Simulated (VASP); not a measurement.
# MoS2 in VASP: single point with r2SCAN+rVV10

Aim: the single point of MoS2 with r2SCAN+rVV10.

Everything below comes from runs of VASP 6.6.1. Logs are shortened: lines on timing, memory, paths and dates and some standing lists are left out, and cuts for length are marked.

## (1) Starting point

The cell holds a slab with vacuum, 3 atoms: a = 3.172 Å, b = 3.172 Å, c = 30.362 Å, α = 90.00°, β = 90.00°, γ = 120.00°.

The cell was built by a generator and needn't be a form met in nature.

## (2) Single point, r2SCAN+rVV10

POSCAR

```
MoS2
1.0
    3.1724512775      0.0000000000      0.0000000000
   -1.5862256388      2.7474233986      0.0000000000
    0.0000000000      0.0000000000     30.3619365903
S Mo
2 1
Direct
    0.3333333333      0.6666666667      0.6675247169
    0.3333333333      0.6666666667      0.7713348493
    0.6666666667      0.3333333333      0.7202199912
```

INCAR.step1

```
SYSTEM = MoS2
ALGO = Normal ; DIPOL = 0.5 0.5 0.720
EDIFF = 1E-4 ; ENCUT = 520
GGA = PE ; IDIPOL = 3
ISMEAR = 0 ; LASPH = .TRUE.
LCHARG = .FALSE. ; LDIPOL = .TRUE.
LREAL = .FALSE. ; LWAVE = .TRUE.
NBANDS = 20 ; NELM = 100
PREC = Accurate ; SIGMA = 0.04
```

INCAR.step2

```
SYSTEM = MoS2
ALGO = Normal ; BPARAM = 11.95
CPARAM = 0.0093 ; DIPOL = 0.5 0.5 0.720
EDIFF = 1E-7 ; ENCUT = 520
IDIPOL = 3 ; ISIF = 2
ISMEAR = 0 ; ISTART = 1
IVDW_NL = 2 ; LASPH = .TRUE.
LCHARG = .TRUE. ; LDIPOL = .TRUE.
LELF = .TRUE. ; LMIXTAU = .TRUE.
LREAL = .FALSE. ; LUSE_VDW = .TRUE.
LVACPOTAV = .TRUE. ; LVHAR = .TRUE.
LWAVE = .FALSE. ; METAGGA = R2SCAN
NBANDS = 20 ; NELM = 100
PREC = Accurate ; SIGMA = 0.04
```

KPOINTS

```
k-points
0
G
  15 15 1
  0 0 0
```

Potentials or basis: VASP PAW PBE potentials, release 64 (S, Mo_sv).

Started as:

```console
cat potpaw_PBE.64/S/POTCAR potpaw_PBE.64/Mo_sv/POTCAR > POTCAR
cp INCAR.step1 INCAR
mpirun -np 1 vasp_std > vasp.out
cp INCAR.step2 INCAR
mpirun -np 1 vasp_std > vasp.out
```

OUTCAR:

```text
SYSTEM = MoS2
   BPARAM = 11.95
   EDIFF = 1E-7
   ENCUT = 520
   ISIF = 2
   ISMEAR = 0
   ISTART = 1
   IVDW_NL = 2
   LASPH = .TRUE.
   LREAL = .FALSE.
   METAGGA = R2SCAN
   NELM = 100
   PREC = Accurate

 ion  position               nearest neighbor table
   1  0.333  0.667  0.668-   3 2.43   3 2.43   3 2.43
   2  0.333  0.667  0.771-   3 2.40   3 2.40   3 2.40
   3  0.667  0.333  0.720-   2 2.40   2 2.40   2 2.40   1 2.43   1 2.43   1 2.43

  LATTYP: Found a hexagonal cell.
 ALAT       =     3.1724512775
 C/A-ratio  =     9.5704973645

  Lattice vectors:

 A1 = (   3.1724512775,   0.0000000000,   0.0000000000)
 A2 = (  -1.5862256388,   2.7474233986,   0.0000000000)
 A3 = (   0.0000000000,   0.0000000000,  30.3619365903)

Analysis of symmetry for initial positions (statically):
=====================================================================
 Subroutine PRICEL returns:
 Original cell was already a primitive cell.

 Routine SETGRP: Setting up the symmetry group for a
 hexagonal supercell.

 Subroutine GETGRP returns: Found  6 space group operations
 (whereof  6 operations were pure point group operations)
 out of a pool of 24 trial point group operations.

The static configuration has the point symmetry C_3v.

Analysis of symmetry for dynamics (positions and initial velocities):
=====================================================================
 Subroutine PRICEL returns:
 Original cell was already a primitive cell.

 Routine SETGRP: Setting up the symmetry group for a
 hexagonal supercell.

 Subroutine GETGRP returns: Found  6 space group operations
 (whereof  6 operations were pure point group operations)
 out of a pool of 24 trial point group operations.

The dynamic configuration has the point symmetry C_3v.

 Subroutine INISYM returns: Found  6 space group operations
 (whereof  6 operations are pure point group operations),
 and found     1 'primitive' translations

----------------------------------------------------------------------------------------

                                     Primitive cell

  volume of cell :     264.6367

  direct lattice vectors                    reciprocal lattice vectors
     3.172451277  0.000000000  0.000000000     0.315213667  0.181988695  0.000000000
    -1.586225639  2.747423399  0.000000000     0.000000000  0.363977391  0.000000000
     0.000000000  0.000000000 30.361936590     0.000000000  0.000000000  0.032935976

  length of vectors
     3.172451277  3.172451278 30.361936590     0.363977391  0.363977391  0.032935976

  position of ions in fractional coordinates (direct lattice)
     0.333333333  0.666666667  0.667524717
     0.333333333  0.666666667  0.771334849
     0.666666667  0.333333333  0.720219991

  ion indices of the primitive-cell ions
   primitive index   ion index
                 1           1
                 2           2
                 3           3

----------------------------------------------------------------------------------------

 KPOINTS: k-points

Automatic generation of k-mesh.
 Grid dimensions read from file:
 generate k-points for:   15   15    1

 Generating k-lattice:

  Cartesian coordinates                     Fractional coordinates (reciprocal lattice)
     0.021014244  0.012132580  0.000000000     0.066666667 -0.000000000  0.000000000
     0.000000000  0.024265159  0.000000000     0.000000000  0.066666667  0.000000000
     0.000000000  0.000000000  0.032935976     0.000000000  0.000000000  1.000000000

  Length of vectors
     0.024265159  0.024265159  0.032935976

  Shift w.r.t. Gamma in fractional coordinates (k-lattice)
     0.000000000  0.000000000  0.000000000

 Subroutine IBZKPT returns following result:
 ===========================================

 Found     27 irreducible k-points:

 Following reciprocal coordinates:
            Coordinates               Weight
  0.000000  0.000000  0.000000      1.000000
  0.066667  0.000000  0.000000      6.000000
  0.133333  0.000000  0.000000      6.000000
  0.200000  0.000000  0.000000      6.000000
  0.266667  0.000000  0.000000      6.000000
  0.333333  0.000000  0.000000      6.000000
[... 16 lines left out ...]
  0.333333  0.200000  0.000000     12.000000
  0.400000  0.200000  0.000000      6.000000
 [... further k-points ...]
   k-points           NKPTS =     27   k-points in BZ     NKDIM =     27   number of bands    NBANDS=     20
   number of dos      NEDOS =    301   number of ions     NIONS =      3
   total plane-waves  NPLWV = 138240
   dimension x,y,z NGX =    24 NGY =   24 NGZ =  240
   dimension x,y,z NGXF=    48 NGYF=   48 NGZF=  480
   ions per type =               2   1
   NGX,Y,Z   is equivalent  to a cutoff of  12.58, 12.58, 13.14 a.u.
   NGXF,Y,Z  is equivalent  to a cutoff of  25.15, 25.15, 26.28 a.u.
 SYSTEM =  MoS2
   PREC   = accura    normal or accurate (medium, high low for compatibility)
   ISTART =      1    job   : 0-new  1-cont  2-samecut
   ICHARG =      0    charge: 1-file 2-atom 10-const
   ISPIN  =      1    spin polarized calculation?
   LNONCOLLINEAR =      F non collinear calculations
   LSORBIT =      F    spin-orbit coupling
   LASPH  =      T    aspherical Exc in radial PAW
   ENCUT  =  520.0 eV  38.22 Ry    6.18 a.u.   5.90  5.90 56.45*2*pi/ulx,y,z
   NELM   =    100;   NELMIN=  2; NELMDL=  0     # of ELM steps
   EDIFF  = 0.1E-06   stopping-criterion for ELM
   LREAL  =      F    real-space projection
   EDIFFG = 0.1E-05   stopping-criterion for IOM
   NSW    =      0    number of steps for IOM
   IBRION =     -1    ionic relax: 0-MD 1-quasi-New 2-CG
   NFREE  =      0    steps in history (QN), initial steepest desc. (CG)
   ISIF   =      2    stress and relaxation
   ISYM   =      2    0-nonsym 1-usesym 2-fastsym
   POTIM  = 0.5000    time-step for ionic-motion
   TEBEG  =    0.0;   TEEND  =   0.0 temperature during run
   PSTRESS=    0.0 pullay stress
   NELECT =      26.0000    total number of electrons
   NUPDOWN=      -1.0000    fix difference up-down
   EMIN   =  10.00;   EMAX   =-10.00  energy-range for DOS
   EFERMI =   0.00;   METHOD = LEGACY
   ISMEAR =     0;   SIGMA  =   0.04  broadening in eV -4-tet -1-fermi 0-gaus
   EFERMI_NEDOS =   21; number of points for ismear=-14 and -15
   IALGO  =     38    algorithm
   IMIX   =      4    mixing-type and parameters
     AMIX     =   0.40;   BMIX     =  1.00
     AMIX_MAG =   1.60;   BMIX_MAG =  1.00
  volume/ion in A,a.u.               =      88.21       595.29
  Fermi-wavevector in a.u.,A,eV,Ry     =   0.755410  1.427518  7.764082  0.570644
  Thomas-Fermi vector in A             =   1.853298
   LORBIT       =      0    0 simple, 1 ext, 2 COOP (PROOUT), +10 PAW based schemes
   METAGGA = R2SCAN    functional components
   LHFCALC =     F    Hartree Fock is set to
   AEXX    =    0.0000 exact exchange contribution
   IVDW_NL    =     2    kernel type
   BPARAM     =11.9500
   IVDW    =     0    specifies the selected vdW correction
   LEPSILON=     F    determine dielectric tensor
   LRPA    =     F    only Hartree local field effects (RPA)
 non-spin polarized calculation
 Gauss-broadening in eV      SIGMA  =   0.04
  energy-cutoff  :      520.00
  volume of cell :      264.64
 maximum number of plane-waves:      7162
 NGX is ok and might be reduce to    24
   NGX = 11   NGY = 11   NGZ =113

 number of electron      25.9999999 magnetization

 dipolmoment           0.000000      0.000000      0.001204 electrons x Angstroem

 Free energy of the ion-electron system (eV)
  ---------------------------------------------------
  ext. energy  EPLUGINS =         0.00000000
  ---------------------------------------------------
  free energy    TOTEN  =       -44.33469212 eV

  energy without entropy =      -44.33469212  energy(sigma->0) =      -44.33469212

 E-fermi :  -3.2563     XC(G=0):  -2.5650

 val. band max:       -3.5453189090   @ k =   0.3333   0.3333   0.0000
 cond. band min:      -1.6963920267   @ k =   0.3333   0.3333   0.0000
 fundamental gap:      1.8489268823
 Fermi energy:        -3.2563243544

 k-point     1 :       0.0000    0.0000    0.0000
  band No.  band energies     occupation
      1     -66.3400      2.00000
      2     -39.7548      2.00000
      3     -39.5277      2.00000
      4     -39.5277      2.00000
      5     -18.2890      2.00000
      6     -16.9592      2.00000
[... 12 lines left out ...]
     19       2.5392      0.00000
     20       2.7829      0.00000

 k-point     2 :       0.0667    0.0000    0.0000
  band No.  band energies     occupation
      1     -66.3381      2.00000
      2     -39.7512      2.00000
      3     -39.5459      2.00000
      4     -39.5318      2.00000
      5     -18.2196      2.00000
      6     -16.9303      2.00000
[... 12 lines left out ...]
     19       2.6279      0.00000
     20       2.8796      0.00000

 k-point     3 :       0.1333    0.0000    0.0000
  band No.  band energies     occupation
      1     -66.3329      2.00000
      2     -39.7410      2.00000
      3     -39.5969      2.00000
      4     -39.5434      2.00000
      5     -18.0185      2.00000
      6     -16.8463      2.00000
[... 12 lines left out ...]
     19       2.8904      0.00000
     20       3.1512      0.00000

 k-point     4 :       0.2000    0.0000    0.0000
  band No.  band energies     occupation
      1     -66.3251      2.00000
      2     -39.7259      2.00000
      3     -39.6713      2.00000
      4     -39.5605      2.00000
      5     -17.7065      2.00000
      6     -16.7164      2.00000
[... 429 lines left out ...]
 k-point    23 :       0.3333    0.2000    0.0000
  band No.  band energies     occupation
      1     -66.2951      2.00000
      2     -39.8802      2.00000
      3     -39.7006      2.00000
      4     -39.6671      2.00000
      5     -16.2519      2.00000
      6     -16.0821      2.00000
[... 12 lines left out ...]
     19       5.6455      0.00000
     20       5.9980      0.00000

 k-point    24 :       0.4000    0.2000    0.0000
  band No.  band energies     occupation
      1     -66.2936      2.00000
      2     -39.8883      2.00000
      3     -39.7099      2.00000
      4     -39.6641      2.00000
      5     -16.1702      2.00000
      6     -16.0350      2.00000
[... 12 lines left out ...]
     19       5.7285      0.00000
     20       6.3088      0.00000

 [... further k-points ...]

------------------------ aborting loop because EDIFF is reached ----------------------------------------

 vacuum level on the upper side and lower side of the slab       (xc-potential included)         0.042         0.026

  FORCE on cell =-STRESS in cart. coord.  units (eV):
  Direction    XX          YY          ZZ          XY          YZ          ZX
  --------------------------------------------------------------------------------------
  -------------------------------------------------------------------------------------
  Total       -0.3189567     -0.3189567     -1.1990288      0.0000000      0.0000000     -0.0000000
  in kB       -1.9310444     -1.9310444     -7.2592237      0.0000000      0.0000000     -0.0000000
  external PRESSURE =      -3.7071042 kB  Pullay stress =       0.0000000 kB

 VOLUME and BASIS-vectors are now :
 -----------------------------------------------------------------------------
  energy-cutoff  :      520.00
  volume of cell :      264.64
      direct lattice vectors                 reciprocal lattice vectors
     3.172451277  0.000000000  0.000000000     0.315213667  0.181988695  0.000000000
    -1.586225639  2.747423399  0.000000000     0.000000000  0.363977391  0.000000000
     0.000000000  0.000000000 30.361936590     0.000000000  0.000000000  0.032935976

 POSITION                                       TOTAL-FORCE (eV/Angst)
 -----------------------------------------------------------------------------------
     -0.00000      1.83162     20.26734         0.000000      0.000000      0.729628
     -0.00000      1.83162     23.41922         0.000000      0.000000     -0.007039
      1.58623      0.91581     21.86727        -0.000000     -0.000000     -0.722590
 -----------------------------------------------------------------------------------
    total drift:                                0.000000      0.000001     -0.002868

  FREE ENERGIE OF THE ION-ELECTRON SYSTEM (eV)
  ---------------------------------------------------
  free  energy   TOTEN  =       -44.3346921234 eV

  energy  without entropy=      -44.3346921234  energy(sigma->0) =      -44.33469212

 vacuum level on the upper side and lower side of the slab         2.612         2.587
```

It took 19 min on 1 thread of Intel Xeon Platinum 8488C (Sapphire Rapids), shared host; peak memory 0.92 GiB.

Results:

```yaml
Free_energy: -44.3347 eV
Largest_force: 0.730 eV/Å
Band_gap_on_the_k_mesh: 1.85 eV, direct
Ionisation_potential_of_the_upper_face: 6.16 eV
```

Forces in eV/Å, atoms in the order of the input:
```
S    0.000  0.000  0.730
S    0.000  0.000 -0.007
Mo   0.000  0.000 -0.723
```

Caveat: the PAW data sets were made with another functional, which shifts forces and pressure a little.
